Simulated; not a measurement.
## Pressure against volume in Sr4Ta2O

The structure comes from a proposed guess, relaxed at this level; another structure or a mixture of phases may lie lower.

Level of theory: DFT PBE, scalar-relativistic, plane waves, PAW. Plane waves to 420 eV, an 8×8×1 mesh through Γ for the 14-atom cell and 0.10 eV Gaussian smearing; no spin polarisation.

```xyz
14
Lattice="3.6279 0.0000 0.0000 0.0000 3.6279 0.0000 0.0000 0.0000 34.2391" Properties=species:S:1:pos:R:3 pbc="T T T"
Sr    0.0000    1.8139   22.2862
Sr    1.8139    0.0000   18.8340
Sr    0.0000    1.8139   29.6199
Sr    1.8139    0.0000   25.7232
Sr    1.8139    0.0000    4.6192
Sr    0.0000    1.8139    8.5159
Sr    1.8139    0.0000   11.9529
Sr    0.0000    1.8139   15.4051
Ta    1.8139    0.0000   32.0934
Ta    0.0000    1.8139    2.1457
Ta    0.0000    1.8139   33.4155
Ta    1.8139    0.0000    0.8236
O     1.8139    0.0000   30.1190
O     0.0000    1.8139    4.1201
```

The cell was set to several volumes, with shape and atoms relaxed at each where symmetry leaves them free. Pressure is positive in compression, and energies count from the lowest row. No row has a gap on its mesh.

```csv
row,V (Å³/atom),P (GPa),ΔE (meV/atom)
1,28.326,3.94,46.1
2,29.292,?,?
3,30.257,1.92,11.3
4,31.223,0.90,2.7
5,32.189,0.00,0.0
6,33.154,-0.74,2.2
7,34.120,-1.35,8.5
8,35.407,-1.95,22.0
```

Task: Find B = −V·ΔP/ΔV from rows 4 and 6 and from rows 1 and 3, and from the two its slope B′ and its value B0 at zero pressure.

Result: Rows 4 and 6 give −(31.223 + 33.154)/2 × (-0.74 − (0.90))/(33.154 − 31.223) = 27.3 GPa at a mean pressure of 0.08 GPa. Rows 1 and 3 give −(28.326 + 30.257)/2 × (1.92 − (3.94))/(30.257 − 28.326) = 30.6 GPa at a mean pressure of 2.93 GPa. So B′ = (30.6 − 27.3)/(2.93 − (0.08)) = 1.16 and B0 = 27.3 − 1.16 × (0.08) = 27.2 GPa. A third-order Birch–Murnaghan fit to all the energies gives B0 = 26.3 GPa and B′ = 2.4.

Task: Estimate the pressure and energy of row 2.

Result: From row 5, V0 = 32.189 × (1 + (0.00)/27.2) = 32.189 Å³/atom. Murnaghan's form P = (B0/B′)·[(V0/V)^B′ − 1] gives (27.2/1.16) × [(32.189/29.292)^1.16 − 1] = 2.71 GPa; the computed pressure is 2.99 GPa, so the estimate is off by -0.28 GPa. The work of compression from row 3, with the mean of the two pressures, gives ΔE = 11.3 + (2.71 + 1.92)/2 × (30.257 − 29.292)/160.2 × 1000 = 25.2 meV/atom (1 eV/Å³ = 160.2 GPa); the computed value is 26.6 meV/atom.

These runs have no spin–orbit coupling, which can matter for Ta. All volumes keep the k mesh of the relaxed cell. A later test with randomly moved atoms came back to the same energy, though modes that don't fit the test's cell weren't probed.

Wall-clock times with 14 atoms in the input, where recorded: PBE cell relaxation (2 runs), 2 to 2.6 min each; PBE fixed-volume relaxation (7 runs), 2.7 to 3.8 min each. They ran on one thread of Intel Xeon 6975P-C (Granite Rapids). Launch command: `dft run input.yaml --threads 1 --pin off --max-ram 2560MiB --backend cpu --events-out ev --progress --plain --runs-dir out`. The times give a sense of scale, and aren't a controlled comparison. The hosts were shared, so the times are rough. The program was a development build.
